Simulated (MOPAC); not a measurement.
# PM7 on CdI2: a test of settings, part 2 of 2

Which settings matter? One reference run, then one change at a time; some changes are unwise on purpose.

MOPAC 23.2.5. The steps go on from the part before.

## Step 4: Change: method = PM6-D3H4

Contents of run.mop:

```
PM6-D3H4 1SCF GRADIENTS AUX(PRECISION=6) THREADS=1
crystal as a cluster of 3x3x1 conventional cells

Cd 2.063492 1 1.191357 1 -14.483012 1
I 2.063492 1 1.191357 1 -5.356857 1
I 2.063492 1 1.191357 1 -9.127887 1
Cd 0.000000 1 4.765430 1 -14.483012 1
I -0.000000 1 4.765430 1 -5.356857 1
I 0.000000 1 4.765430 1 -9.127887 1
Cd -0.000000 1 2.382715 1 -7.241073 1
I 0.000000 1 2.382715 1 -19.840735 1
I 0.000000 1 2.382715 1 -1.885948 1
Cd -0.000000 1 0.000000 1 -21.724951 1
I 0.000000 1 0.000000 1 -12.598796 1
I 0.000000 1 0.000000 1 -16.369826 1
Cd -2.063492 1 8.339502 1 -14.483012 1
I -2.063492 1 8.339502 1 -5.356857 1
I -2.063492 1 8.339502 1 -9.127887 1
Cd -2.063492 1 5.956787 1 -7.241073 1
I -2.063492 1 5.956787 1 -19.840735 1
I -2.063492 1 5.956787 1 -1.885948 1
Cd -2.063492 1 3.574072 1 -21.724951 1
I -2.063492 1 3.574072 1 -12.598796 1
I -2.063492 1 3.574072 1 -16.369826 1
Cd -4.126983 1 9.530859 1 -7.241073 1
I -4.126983 1 9.530859 1 -19.840735 1
I -4.126983 1 9.530859 1 -1.885948 1
Cd -4.126983 1 7.148144 1 -21.724951 1
I -4.126983 1 7.148144 1 -12.598796 1
I -4.126983 1 7.148144 1 -16.369826 1
Cd 6.190475 1 1.191357 1 -14.483012 1
I 6.190475 1 1.191357 1 -5.356857 1
I 6.190475 1 1.191357 1 -9.127887 1
Cd 4.126983 1 4.765430 1 -14.483012 1
I 4.126983 1 4.765430 1 -5.356857 1
I 4.126983 1 4.765430 1 -9.127887 1
Cd 4.126983 1 2.382715 1 -7.241073 1
I 4.126983 1 2.382715 1 -19.840735 1
I 4.126983 1 2.382715 1 -1.885948 1
Cd 4.126983 1 0.000000 1 -21.724951 1
I 4.126983 1 0.000000 1 -12.598796 1
I 4.126983 1 0.000000 1 -16.369826 1
Cd 2.063492 1 8.339502 1 -14.483012 1
I 2.063492 1 8.339502 1 -5.356857 1
I 2.063492 1 8.339502 1 -9.127887 1
Cd 2.063492 1 5.956787 1 -7.241073 1
I 2.063492 1 5.956787 1 -19.840735 1
I 2.063492 1 5.956787 1 -1.885948 1
Cd 2.063492 1 3.574072 1 -21.724951 1
I 2.063492 1 3.574072 1 -12.598796 1
I 2.063492 1 3.574072 1 -16.369826 1
Cd 0.000000 1 9.530859 1 -7.241073 1
I 0.000000 1 9.530859 1 -19.840735 1
I -0.000000 1 9.530859 1 -1.885948 1
Cd 0.000000 1 7.148144 1 -21.724951 1
I 0.000000 1 7.148144 1 -12.598796 1
I 0.000000 1 7.148144 1 -16.369826 1
Cd 10.317458 1 1.191357 1 -14.483012 1
I 10.317458 1 1.191357 1 -5.356857 1
I 10.317458 1 1.191357 1 -9.127887 1
Cd 8.253966 1 4.765430 1 -14.483012 1
I 8.253966 1 4.765430 1 -5.356857 1
I 8.253966 1 4.765430 1 -9.127887 1
Cd 8.253966 1 2.382715 1 -7.241073 1
I 8.253966 1 2.382715 1 -19.840735 1
I 8.253966 1 2.382715 1 -1.885948 1
Cd 8.253966 1 0.000000 1 -21.724951 1
I 8.253966 1 0.000000 1 -12.598796 1
I 8.253966 1 0.000000 1 -16.369826 1
Cd 6.190475 1 8.339502 1 -14.483012 1
I 6.190475 1 8.339502 1 -5.356857 1
I 6.190475 1 8.339502 1 -9.127887 1
Cd 6.190475 1 5.956787 1 -7.241073 1
I 6.190475 1 5.956787 1 -19.840735 1
I 6.190475 1 5.956787 1 -1.885948 1
Cd 6.190475 1 3.574072 1 -21.724951 1
I 6.190475 1 3.574072 1 -12.598796 1
I 6.190475 1 3.574072 1 -16.369826 1
Cd 4.126983 1 9.530859 1 -7.241073 1
I 4.126983 1 9.530859 1 -19.840735 1
I 4.126983 1 9.530859 1 -1.885948 1
Cd 4.126983 1 7.148144 1 -21.724951 1
I 4.126983 1 7.148144 1 -12.598796 1
I 4.126983 1 7.148144 1 -16.369826 1
Tv -6.190475 1 10.722217 1 0.000000 1
Tv 12.380949 1 0.000000 1 0.000000 1
Tv 0.000000 1 0.000000 1 -21.725817 1
```

Launch:

```bash
mopac run.mop
```

What it wrote:

```text
4 METHOD
 *  1SCF       - DO 1 SCF AND THEN STOP
 *  THREADS=1  - MULTI-THREADING NOT USED
 *  T=         - A TIME OF 172800.0 SECONDS REQUESTED
 *  DUMP=N     - RESTART FILE WRITTEN EVERY 7200.0 SECONDS REQUESTED
 *  AUX        - OUTPUT AUXILIARY INFORMATION
 *  GRADIENTS  - ALL GRADIENTS TO BE PRINTED
 *******************************************************************************
PM6-D3H4 1SCF GRADIENTS AUX(PRECISION=6) THREADS=1
 crystal as a cluster of 3x3x1 conventional cells

   ATOM   CHEMICAL          X               Y               Z
  NUMBER   SYMBOL      (ANGSTROMS)     (ANGSTROMS)     (ANGSTROMS)

     1      Cd          2.06349200  *   1.19135700  * -14.48301200  *
     2       I          2.06349200  *   1.19135700  *  -5.35685700  *
     3       I          2.06349200  *   1.19135700  *  -9.12788700  *
[... 80 lines of this table left out ...]
    84      Tv          0.00000000  *   0.00000000  * -21.72581700  *

                   THE SYSTEM IS A SOLID

                UNIT CELL TRANSLATION VECTORS

              X                Y              Z
    T1 =    -6.1904750     10.7222170      0.0000000
    T2 =    12.3809490      0.0000000      0.0000000
    T3 =     0.0000000      0.0000000    -21.7258170

          CARTESIAN COORDINATES

    NO.       ATOM           X           Y           Z

     1        Cd          2.0635      1.1914    -14.4830
     2         I          2.0635      1.1914     -5.3569
     3         I          2.0635      1.1914     -9.1279
[... 77 lines of this table left out ...]
    81         I          4.1270      7.1481    -16.3698

 General Reference for PM6:
 "Optimization of Parameters for Semiempirical Methods V: Modification of NDDO Approximations
 and Application to 70 Elements", J. J. P. Stewart, J. Mol. Mod., 13, 1173-1213 (2007)

           Empirical Formula: Cd27 I54  =    81 atoms

      RHF CALCULATION, NO. OF DOUBLY OCCUPIED LEVELS = 216

                   THE SYSTEM IS A SOLID

                UNIT CELL TRANSLATION VECTORS

              X                Y              Z
    T1 =    -6.1904750     10.7222170      0.0000000
    T2 =    12.3809490      0.0000000      0.0000000
    T3 =     0.0000000      0.0000000    -21.7258170

 -------------------------------------------------------------------------------
 PM6-D3H4 1SCF GRADIENTS AUX(PRECISION=6) THREADS=1
 crystal as a cluster of 3x3x1 conventional cells

     1SCF WAS SPECIFIED, SO BFGS WAS NOT USED
     SCF FIELD WAS ACHIEVED

                              PM6-D3H4 CALCULATION
                                                       MOPAC v23.2.5 Linux

          FINAL HEAT OF FORMATION =      -1156.07737 KCAL/MOL =   -4837.02770 KJ/MOL
          H.o.F. per unit cell    =        -42.81768 KCAL, for 27 unit cells, unit cell = Cd1 I2

[... 4 lines left out ...]
          MOLECULAR WEIGHT        =       9887.9130         POINT GROUP:  C1
[... 35 lines left out ...]
       FINAL  POINT  AND  DERIVATIVES
[... 180 lines left out ...]
                             CARTESIAN COORDINATES

   1   Cd        2.063492000     1.191357000   -14.483012000
   2    I        2.063492000     1.191357000    -5.356857000
   3    I        2.063492000     1.191357000    -9.127887000
[... 77 lines of this table left out ...]
  81    I        4.126983000     7.148144000   -16.369826000

           Empirical Formula: Cd27 I54  =    81 atoms

                  EIGENVALUES
 -35.11432 -35.05871 -35.05870 -23.04442 -23.04409 -23.04406 -23.04394 -23.04379
 -23.04365 -23.02574 -23.02567 -23.02550 -23.02545 -23.02537 -23.02519 -23.00160
 -23.00151 -23.00137 -23.00085 -23.00057 -23.00047 -19.37727 -19.36900 -19.36898
[... 71 lines of this table left out ...]
 117.61691 117.61692

              NET ATOMIC CHARGES AND DIPOLE CONTRIBUTIONS

  ATOM NO.   TYPE          CHARGE      No. of ELECS.   s-Pop       p-Pop       d-Pop
    1         Cd           0.923508        1.0765     0.77585     0.30064
    2          I          -0.461339        7.4613     1.93625     5.52257     0.00252
    3          I          -0.462190        7.4622     1.93648     5.52319     0.00252
[... 77 lines of this table left out ...]
   81          I          -0.462178        7.4622     1.93648     5.52318     0.00252

          ATOMIC ORBITAL ELECTRON POPULATIONS

     Atom    s        px        py        pz      x^2-y^2     xz        z^2       yz        xy
    1 Cd   0.77585   0.09997   0.09997   0.10070
    2  I   1.93625   1.85509   1.85511   1.81237   0.00029   0.00064   0.00067   0.00064   0.00029
    3  I   1.93648   1.85522   1.85524   1.81273   0.00029   0.00063   0.00067   0.00063   0.00029
[... 77 lines of this table left out ...]
   81  I   1.93648   1.85523   1.85522   1.81274   0.00029   0.00063   0.00067   0.00063   0.00029

 **********************
 *                    *
 * JOB ENDED NORMALLY *
 *                    *
 **********************

 TOTAL JOB TIME:            10.04 SECONDS

 == MOPAC DONE ==
```

Wall time 10 s (1 thread of Arm Neoverse V2, shared host); peak memory 0.1 GiB.

Totals of another method or basis aren't compared here.

## Step 5: Change: method = MNDO

Edit run.mop of step 4 so:

```diff
@@ -1,2 +1,2 @@
-PM6-D3H4 1SCF GRADIENTS AUX(PRECISION=6) THREADS=1
+MNDO 1SCF GRADIENTS AUX(PRECISION=6) THREADS=1
 crystal as a cluster of 3x3x1 conventional cells
```

Launch:

```bash
mopac run.mop
```

What it wrote:

```text
[... start of the log left out ...]
    73        Cd          6.1905      3.5741    -21.7250
    74         I          6.1905      3.5741    -12.5988
    75         I          6.1905      3.5741    -16.3698
    76        Cd          4.1270      9.5309     -7.2411
    77         I          4.1270      9.5309    -19.8407
    78         I          4.1270      9.5309     -1.8859
    79        Cd          4.1270      7.1481    -21.7250
    80         I          4.1270      7.1481    -12.5988
    81         I          4.1270      7.1481    -16.3698

 DATA ARE NOT AVAILABLE FOR ELEMENT NO. 48
  I: (MNDO): M.J.S.DEWAR, E.F. HEALY, J.J.P. STEWART, J.COMP.CHEM., 5,358,(1984)

          SOME ELEMENTS HAVE BEEN SPECIFIED FOR WHICH
          NO PARAMETERS ARE AVAILABLE.  CALCULATION STOPPED.

          Parameters for some elements are missing

           Empirical Formula: Cd27 I54  =    81 atoms

 ******************************************************************************
 *                                                                            *
 *     Error and normal termination messages reported in this calculation     *
 *                                                                            *
 * Parameters for some elements are missing                                   *
 * JOB ENDED NORMALLY                                                         *
 *                                                                            *
 ******************************************************************************

 TOTAL JOB TIME:             0.00 SECONDS

 == MOPAC DONE ==
```

Wall time 0.04 s (1 thread of Arm Neoverse V2, shared host); peak memory 0.014 GiB.

The program refused the job: «Parameters for some elements are missing».

## Step 6: Change: CUTOFP = 10

Edit run.mop of step 5 so:

```diff
@@ -1,2 +1,2 @@
-MNDO 1SCF GRADIENTS AUX(PRECISION=6) THREADS=1
+PM7 1SCF CUTOFP=10 GRADIENTS AUX(PRECISION=6) THREADS=1
 crystal as a cluster of 3x3x1 conventional cells
```

Launch:

```bash
mopac run.mop
```

What it wrote:

```text
be used
 *  1SCF       - DO 1 SCF AND THEN STOP
 *  THREADS=1  - MULTI-THREADING NOT USED
 *  T=         - A TIME OF 172800.0 SECONDS REQUESTED
 *  DUMP=N     - RESTART FILE WRITTEN EVERY 7200.0 SECONDS REQUESTED
 *  CUTOFP=    - CUTOFF FOR POLYMER ELECTROSTATICS = 10.00A
 *  AUX        - OUTPUT AUXILIARY INFORMATION
 *  GRADIENTS  - ALL GRADIENTS TO BE PRINTED
 *******************************************************************************
PM7 1SCF CUTOFP=10 GRADIENTS AUX(PRECISION=6) THREADS=1
 crystal as a cluster of 3x3x1 conventional cells

   ATOM   CHEMICAL          X               Y               Z
  NUMBER   SYMBOL      (ANGSTROMS)     (ANGSTROMS)     (ANGSTROMS)

     1      Cd          2.06349200  *   1.19135700  * -14.48301200  *
     2       I          2.06349200  *   1.19135700  *  -5.35685700  *
     3       I          2.06349200  *   1.19135700  *  -9.12788700  *
[... 80 lines of this table left out ...]
    84      Tv          0.00000000  *   0.00000000  * -21.72581700  *

                   THE SYSTEM IS A SOLID

                UNIT CELL TRANSLATION VECTORS

              X                Y              Z
    T1 =    -6.1904750     10.7222170      0.0000000
    T2 =    12.3809490      0.0000000      0.0000000
    T3 =     0.0000000      0.0000000    -21.7258170

          CARTESIAN COORDINATES

    NO.       ATOM           X           Y           Z

     1        Cd          2.0635      1.1914    -14.4830
     2         I          2.0635      1.1914     -5.3569
     3         I          2.0635      1.1914     -9.1279
[... 77 lines of this table left out ...]
    81         I          4.1270      7.1481    -16.3698

 General Reference for PM7:
 "Optimization of Parameters for Semiempirical Methods VI: More Modifications to the
 NDDO Approximations and Re-optimization of Parameters", J. J. P. Stewart, J. Mol. Mod., 1:32, 19 (2013)

           Empirical Formula: Cd27 I54  =    81 atoms

      RHF CALCULATION, NO. OF DOUBLY OCCUPIED LEVELS = 216

                   THE SYSTEM IS A SOLID

                UNIT CELL TRANSLATION VECTORS

              X                Y              Z
    T1 =    -6.1904750     10.7222170      0.0000000
    T2 =    12.3809490      0.0000000      0.0000000
    T3 =     0.0000000      0.0000000    -21.7258170

 -------------------------------------------------------------------------------
 PM7 1SCF CUTOFP=10 GRADIENTS AUX(PRECISION=6) THREADS=1
 crystal as a cluster of 3x3x1 conventional cells

     1SCF WAS SPECIFIED, SO BFGS WAS NOT USED
     SCF FIELD WAS ACHIEVED

                              PM7 CALCULATION
                                                       MOPAC v23.2.5 Linux

          FINAL HEAT OF FORMATION =       -778.32600 KCAL/MOL =   -3256.51599 KJ/MOL
          H.o.F. per unit cell    =        -28.82689 KCAL, for 27 unit cells, unit cell = Cd1 I2

[... 4 lines left out ...]
          MOLECULAR WEIGHT        =       9887.9130         POINT GROUP:  C1
[... 35 lines left out ...]
       FINAL  POINT  AND  DERIVATIVES
[... 193 lines left out ...]
                             CARTESIAN COORDINATES

   1   Cd        2.063492000     1.191357000   -14.483012000
   2    I        2.063492000     1.191357000    -5.356857000
   3    I        2.063492000     1.191357000    -9.127887000
[... 77 lines of this table left out ...]
  81    I        4.126983000     7.148144000   -16.369826000

           Empirical Formula: Cd27 I54  =    81 atoms

                  EIGENVALUES
 -26.02878 -25.90347 -25.90347 -25.34634 -25.34634 -25.34634 -25.34633 -25.34633
 -25.34633 -24.57753 -24.57753 -24.57753 -24.57753 -24.57753 -24.57753 -24.57192
 -24.57192 -24.57192 -24.57192 -24.57192 -24.57192 -24.54633 -24.54633 -24.54633
[... 71 lines of this table left out ...]
 129.53792 129.53792

              NET ATOMIC CHARGES AND DIPOLE CONTRIBUTIONS

  ATOM NO.   TYPE          CHARGE      No. of ELECS.   s-Pop       p-Pop       d-Pop
    1         Cd           0.374306        1.6257     0.55641     1.06928
    2          I          -0.186548        7.1865     1.89228     5.28730     0.00697
    3          I          -0.187759        7.1878     1.89281     5.28797     0.00698
[... 77 lines of this table left out ...]
   81          I          -0.187758        7.1878     1.89281     5.28797     0.00698

          ATOMIC ORBITAL ELECTRON POPULATIONS

     Atom    s        px        py        pz      x^2-y^2     xz        z^2       yz        xy
    1 Cd   0.55641   0.34407   0.34407   0.38115
    2  I   1.89228   1.75760   1.75760   1.77209   0.00111   0.00149   0.00179   0.00149   0.00111
    3  I   1.89281   1.75804   1.75804   1.77190   0.00110   0.00149   0.00180   0.00149   0.00110
[... 77 lines of this table left out ...]
   81  I   1.89281   1.75804   1.75804   1.77190   0.00110   0.00149   0.00180   0.00149   0.00110

 **********************
 *                    *
 * JOB ENDED NORMALLY *
 *                    *
 **********************

 TOTAL JOB TIME:            13.17 SECONDS

 == MOPAC DONE ==
```

Wall time 13 s (1 thread of Arm Neoverse V2, shared host); peak memory 0.095 GiB.

Against the reference run the gap moves by +0.09 eV and the energy by -9.4 meV/atom.

## Step 7: Change: method = PM8

Edit run.mop of step 6 so:

```diff
@@ -1,2 +1,2 @@
-PM7 1SCF CUTOFP=10 GRADIENTS AUX(PRECISION=6) THREADS=1
+PM8 1SCF GRADIENTS AUX(PRECISION=6) THREADS=1
 crystal as a cluster of 3x3x1 conventional cells
```

Launch:

```bash
mopac run.mop
```

What it wrote:

```text
[... start of the log left out ...]
    73        Cd          6.1905      3.5741    -21.7250
    74         I          6.1905      3.5741    -12.5988
    75         I          6.1905      3.5741    -16.3698
    76        Cd          4.1270      9.5309     -7.2411
    77         I          4.1270      9.5309    -19.8407
    78         I          4.1270      9.5309     -1.8859
    79        Cd          4.1270      7.1481    -21.7250
    80         I          4.1270      7.1481    -12.5988
    81         I          4.1270      7.1481    -16.3698

 DATA ARE NOT AVAILABLE FOR ELEMENT NO. 48
 DATA ARE NOT AVAILABLE FOR ELEMENT NO. 53

          SOME ELEMENTS HAVE BEEN SPECIFIED FOR WHICH
          NO PARAMETERS ARE AVAILABLE.  CALCULATION STOPPED.

          Parameters for some elements are missing

           Empirical Formula: Cd27 I54  =    81 atoms

 ******************************************************************************
 *                                                                            *
 *     Error and normal termination messages reported in this calculation     *
 *                                                                            *
 * Parameters for some elements are missing                                   *
 * JOB ENDED NORMALLY                                                         *
 *                                                                            *
 ******************************************************************************

 TOTAL JOB TIME:             0.00 SECONDS

 == MOPAC DONE ==
```

It took 0.04 s on 1 thread of Arm Neoverse V2, shared host; peak memory 0.014 GiB.

The program refused the job: «Parameters for some elements are missing».

## Step 8: Change: cluster = 1x1x1

Contents of run.mop:

```
PM7 1SCF GRADIENTS AUX(PRECISION=6) THREADS=1
crystal as a cluster of 1x1x1 conventional cells

Cd 2.063492 1 1.191357 1 -14.483012 1
I 2.063492 1 1.191357 1 -5.356857 1
I 2.063492 1 1.191357 1 -9.127887 1
Cd 0.000000 1 2.382715 1 -7.241073 1
I 0.000000 1 2.382715 1 -19.840735 1
I 0.000000 1 2.382715 1 -1.885948 1
Cd 0.000000 1 0.000000 1 -21.724951 1
I 0.000000 1 0.000000 1 -12.598796 1
I 0.000000 1 0.000000 1 -16.369826 1
Tv -2.063492 1 3.574072 1 0.000000 1
Tv 4.126983 1 0.000000 1 0.000000 1
Tv 0.000000 1 0.000000 1 -21.725817 1
```

Launch:

```bash
mopac run.mop
```

What it wrote:

```text
[... start of the log left out ...]
     7        Cd          0.0000      0.0000    -21.7250
     8         I          0.0000      0.0000    -12.5988
     9         I          0.0000      0.0000    -16.3698

 General Reference for PM7:
 "Optimization of Parameters for Semiempirical Methods VI: More Modifications to the
 NDDO Approximations and Re-optimization of Parameters", J. J. P. Stewart, J. Mol. Mod., 1:32, 19 (2013)

           Empirical Formula: Cd3 I6  =     9 atoms

          Translation vector length 1:    4.127 Angstroms
          Translation vector length 2:    4.127 Angstroms
          Translation vector length 3:   21.726 Angstroms

          Distance between faces 2 and 3 is unreasonably small: 3.574 Angstroms, min: 4.000
          Distance between faces 1 and 3 is unreasonably small: 3.574 Angstroms, min: 4.000

          One or more translation vectors are unreasonably small
          To over-ride this safety check, add keyword 'GEO-OK'

 ******************************************************************************
 *                                                                            *
 *     Error and normal termination messages reported in this calculation     *
 *                                                                            *
 * One or more translation vectors are unreasonably small                     *
 * JOB ENDED NORMALLY                                                         *
 *                                                                            *
 ******************************************************************************

 TOTAL JOB TIME:             0.00 SECONDS

 == MOPAC DONE ==
```

Wall time 0.04 s (1 thread of Arm Neoverse V2, shared host); peak memory 0.014 GiB.

The program refused the job.

## Step 9: Results

What follows sums up all 2 parts.

| change | ends | gap (eV) | energy (meV/atom) | pressure (GPa) | time |
| --- | --- | --- | --- | --- | --- |
| none | converged | 5.83 | 0 | – | 17 s |
| CUTOFP = 40 | converged | +0.01 | -0.6 | – | 19 s |
| method = PM6-D3H4 | converged | -2.11 | – | – | 10 s |
| method = MNDO | refused | – | – | – | 0.04 s |
| CUTOFP = 10 | converged | +0.09 | -9.4 | – | 13 s |
| method = PM8 | refused | – | – | – | 0.04 s |
| cluster = 1x1x1 | refused | – | – | – | 0.04 s |

The first row holds values, the others changes from it. Keys are the program's: temperature in eV (tblite) or K (CP2K), cutoffs in Ry, CUTOFP in Å. Among the numerical settings, CUTOFP = 10 moves the energy most (-9.4 meV/atom). 3 of the 6 changes gave no result. The runs test settings. The reference's gap and pressure are those of this cheap level and cell, not checked here against a higher level, and such methods can miss a gap or a metal outright.
